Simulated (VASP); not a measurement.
IrSe2:

```
Ir Se
1.0
     0.00000    3.12178    3.12178
     3.12178    0.00000    3.12178
     3.12178    3.12178    0.00000
Ir Se
1 2
Direct
  0.00000 0.00000 0.00000
  0.25000 0.25000 0.25000
  0.75000 0.75000 0.75000
```

The cell comes from a database or a generator and needn't be the stable form of this composition.

Base run:

* Program: VASP 6.6.1
* Functional: PBE
* Potentials or basis: VASP PAW PBE potentials, release 64 (Ir, Se)
* Cutoff: 520 eV
* k mesh: 5 × 5 × 5
* Occupations: gaussian, width 0.05 eV
* Spin: collinear spin, ferromagnetic start
* Starting moments: [0.6, 0.0, 0.0] μB
* Fixed moment: 1 μB
* Hubbard terms: Ir d U = 3 eV

Its results: pressure -5.1 GPa; net moment 1.00 μB per cell; site moments Ir +0.69; Se +0.11 μB.

Task: The run is repeated on the same cell with these changes: fixed moment from 1 μB to none; further incar settings from ALGO = Fast; EDIFF = 1e-06; NBANDS = 22 to ALGO = Normal; EDIFF = 1e-07; NBANDS = 22. What comes out?

Result: Pressure -6.2 GPa; net moment 0.08 μB per cell; site moments Ir +0.07; Se +0.00 μB.

Caveats: the total moment is fixed, so each spin has its own Fermi level (some runs).

Cost: of two timed runs behind this (PBE+U single point; inputs of 3 atoms), the shorter took 72 s of wall time and the longer 86 s, on one MPI rank of Intel Xeon Platinum 8375C (Ice Lake). Launch command: `mpirun -np 1 vasp_std > vasp.out`. The hosts were shared with other jobs.
